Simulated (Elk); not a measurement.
Ti (fcc type) with the speed of light scaled

```xyz
1
Lattice="0.0000 2.0567 2.0567 2.0567 0.0000 2.0567 2.0567 2.0567 0.0000" Properties=species:S:1:pos:R:3 pbc="T T T"
Ti    0.0000    0.0000    0.0000
```

The cell is a prototype at a set volume, not relaxed; it needn't be the stable phase.

Level of theory: DFT with PBE, scalar-relativistic, in Elk 11.2.3 (with local patches); a Γ-centred 16×16×16 k mesh, Fermi–Dirac smearing of 0.082 eV, R·Kmax = 7.5, lmax = 8, sphere radii Ti 2.54 bohr, no spin polarisation. all-electron APW+lo with Dirac cores.

Elk's basis wasn't converged run by run.

The speed of light is multiplied by the factor in the first column at a fixed cell: 100 is the non-relativistic limit, and factors under 1 make relativity stronger than in nature. Core levels are depths below the Fermi level (valence top where gapped); d and s states are counted within 12 eV under the Fermi level. The bcc partner has the same volume and radius and a 17×17×17 mesh; energies are extrapolated to zero smearing.

```
c/c0  N(EF), interpolated DOS (states/eV/atom)  Ti 2s (eV)  Ti 2p splitting (eV)  centre of filled d (eV)  filled s in the sphere (e)  E(fcc) − E(bcc) (meV/atom)  sphere electrons − Z, Ti
0.75                                         ?       535.8                 10.38                    -1.11                        0.36                       -58.2                    -1.339
0.85                                      1.78       533.3                  8.03                    -1.11                        0.35                       -56.0                         ?
   1                                      1.78       530.9                  5.77                    -1.11                        0.35                       -53.9                    -1.330
 100                                      1.80       524.8                  0.00                    -1.10                        0.34                       -48.4                    -1.319
```

Task: What belongs in the row "0.75", column "N(EF), interpolated DOS (states/eV/atom)"?

Result: 1.77.

Task: Fill in "sphere electrons − Z, Ti" for the row "0.85".

Result: -1.335.

Task: One more run gave N(EF), interpolated DOS (states/eV/atom) = 1.79, Ti 2s (eV) = 528.4, Ti 2p splitting (eV) = 3.40, centre of filled d (eV) = -1.10, filled s in the sphere (e) = 0.35, E(fcc) − E(bcc) (meV/atom) = -51.7, sphere electrons − Z, Ti = -1.326. By which factor was the speed of light scaled?

Result: 1.3. The s level of the table deepens steadily as c falls, which places it among the rows.

Task: How does the Ti 2p splitting scale with c?

Result: From c/c0 = 0.75 to 1 it falls from 10.38 to 5.77 eV, a power of c^-2.04. First-order theory gives c^−2, which holds well here.

Run times: 10 timed runs behind this needed 13 to 15 s of wall time each (median 15 s), on one thread of Arm Neoverse V1. Launch command: `OMP_NUM_THREADS=1 elk`. The hosts were shared with other jobs.
